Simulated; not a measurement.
Method: DFT PBE, scalar-relativistic, plane waves, PAW. All cells share a 420 eV cutoff and Γ-centred k meshes spaced about 0.3 Å⁻¹ or finer (0.25 for metals, 2π included). No spin polarisation.

Structures of BaHf2O4, relaxed with PBE:

A.

```cif
data_structure
_symmetry_space_group_name_H-M 'Cmmm'
_symmetry_Int_Tables_number 65
_cell_length_a 4.3245
_cell_length_b 13.1449
_cell_length_c 3.9758
_cell_angle_alpha 90.000
_cell_angle_beta 90.000
_cell_angle_gamma 90.000
_cell_volume 226.01
loop_
_atom_site_label
_atom_site_type_symbol
_atom_site_symmetry_multiplicity
_atom_site_Wyckoff_symbol
_atom_site_fract_x
_atom_site_fract_y
_atom_site_fract_z
_atom_site_occupancy
Ba1 Ba 2 a 0.00000 0.00000 0.00000 1
Hf1 Hf 4 j 0.50000 0.16776 0.50000 1
O1 O 4 j 0.50000 0.33062 0.50000 1
O2 O 4 i 0.50000 0.13268 0.00000 1
```

B.

```cif
data_structure
_symmetry_space_group_name_H-M 'P4/mmm'
_symmetry_Int_Tables_number 123
_cell_length_a 3.9838
_cell_length_b 3.9838
_cell_length_c 8.0926
_cell_angle_alpha 90.000
_cell_angle_beta 90.000
_cell_angle_gamma 90.000
_cell_volume 128.44
loop_
_atom_site_label
_atom_site_type_symbol
_atom_site_symmetry_multiplicity
_atom_site_Wyckoff_symbol
_atom_site_fract_x
_atom_site_fract_y
_atom_site_fract_z
_atom_site_occupancy
Ba1 Ba 1 a 0.00000 0.00000 0.00000 1
Hf1 Hf 2 h 0.50000 0.50000 0.29798 1
O1 O 4 i 0.00000 0.50000 0.23306 1
```

With PBE the energies per atom relative to A are: B +45 meV.

Problem. What do the differences become with r2SCAN (500 eV) at these PBE geometries?

Solution. The order stays A < B.

| cell | group | coarse PBE screen (meV/atom, to 10) | PBE, fine mesh (meV/atom) | r2SCAN at the PBE cell (meV/atom) | r2SCAN pressure (GPa) | gap PBE (eV) | gap r2SCAN (eV) |
| --- | --- | --- | --- | --- | --- | --- | --- |
| A | Cmmm | 0 | 0 | 0 | -3.1 | 0.00 | 0.00 |
| B | P4/mmm | 50 | 45 | 49 | -2.3 | 0.03 | 0.01 |

Energies count from A, gaps are read on the mesh, and pressure is positive in compression.

These runs have no spin–orbit coupling, which can matter for Hf. Small gaps are read on the mesh alone, and bands can cross between its points. Cells relaxed within their symmetry can be saddle points.

Wall times, where recorded: r2SCAN single point (2 runs, 7 atoms), 84 to 90 s each on one thread; PBE cell relaxation (2 runs, 7 atoms), 4.9 to 5.4 min each on one thread; PBE phonon run, 7 min on 3 threads. They ran on Intel Xeon Platinum 8259CL (Skylake/Cascade Lake). Launch command of the longest: `dft run input.yaml --threads 3 --pin off --max-ram 7680MiB --backend cpu --events-out ev --progress --plain --runs-dir out`. The times give a sense of scale, and aren't a controlled comparison. The hosts were shared, and the program was a development build.
